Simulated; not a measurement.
# AgF: pressure up to the limit of the methods

One table from this session's results is given with a row withheld; the runs are named, their logs left out.

Method: DFT, PBEsol, PAW with the program's default frozen-core files, scalar-relativistic.

### The structure to begin with

Symmetry: F-43m, No. 216, cubic system. Conventional cell: a = 4.824 Å, b = 4.824 Å, c = 4.824 Å, α = 90.00°, β = 90.00°, γ = 90.00°. Ag (site symmetry -43m) has 4 F at 2.09 Å as nearest neighbours. F (site symmetry -43m) has 4 Ag at 2.09 Å as nearest neighbours.

Coordinates:

```
Ag F
1.0
     0.00000    2.41223    2.41223
     2.41223    0.00000    2.41223
     2.41223    2.41223    0.00000
Ag F
1 1
Direct
  0.00000 0.00000 0.00000
  0.25000 0.25000 0.25000
```

Whether this phase is the stable one at these pressures isn't tested.

Atoms are numbered in the order of the input: Ag1, F2.

Set-up of the first run:

Input file input.yaml:

```yaml
crystal:
  lattice:
    - [0.0, 2.4122269613, 2.4122269613]
    - [2.4122269613, 0.0, 2.4122269613]
    - [2.4122269613, 2.4122269613, 0.0]
  atoms:
    - { symbol: Ag, position: [0.0, 0.0, 0.0] }
    - { symbol: F, position: [0.25, 0.25, 0.25] }
kpoints:
  mp_grid: { grid: [14, 14, 14] }
scf:
  occupations: { method: fermi_dirac, width: 0.1 }
hamiltonian:
  xc: pbesol
  pseudopotentials: { kind: paw }
output:
  forces: true
  stress: true
relax:
  f_tol: 0.005
  max_steps: 40
  cell: {}
```

Started as:

```
$ dft run input.yaml --threads 1 --pin off --max-ram 2048MiB --backend cpu --events-out ev --progress --plain --runs-dir out
```

Steps of the session up to this table: Cell relaxed at zero pressure, PAW; Volume scaled by 1, PAW; Volume scaled by 0.9, PAW; Volume scaled by 0.8, PAW; Volume scaled by 0.7, PAW; Volume scaled by 0.6, PAW; Volume scaled by 0.5, PAW; Volume scaled by 0.4, PAW; Volume scaled by 0.4, PAW (partial_waves polarizable).

One table of the session follows, with a row left open; its other results are not shown here.

 The rows PAW, 0.4 and PAW (partial_waves polarizable), 0.4 agree to the last digit and may rest on the same set-up.

| method | volume over the first | volume (Å³/atom) | pressure (GPa) |
| --- | --- | --- | --- |
| PAW | 1 | 18.807 | 0.00 |
| PAW | 0.9 | ? | ? |
| PAW | 0.8 | 15.045 | 19.13 |
| PAW | 0.7 | 13.165 | 43.23 |
| PAW | 0.6 | 11.284 | 92.03 |
| PAW | 0.5 | 9.403 | 198.34 |
| PAW | 0.4 | 7.523 | 457.84 |
| PAW (partial_waves polarizable) | 0.4 | 7.523 | 457.84 |

**Question.** Estimate the row for PAW, 0.9.

The run gave: volume (Å³/atom): 16.926; pressure (GPa): 6.66. In the column «volume (Å³/atom)» it lies between PAW, 0.8 (15.045) and PAW, 1 (18.807).

Time and hardware: 9 timed runs behind this (inputs of 2 atoms) took 3 to 54 s of wall time each (median 5.7 s), on one thread of Arm Neoverse V1. The hosts were shared, so the times are rough. The program was a development build.
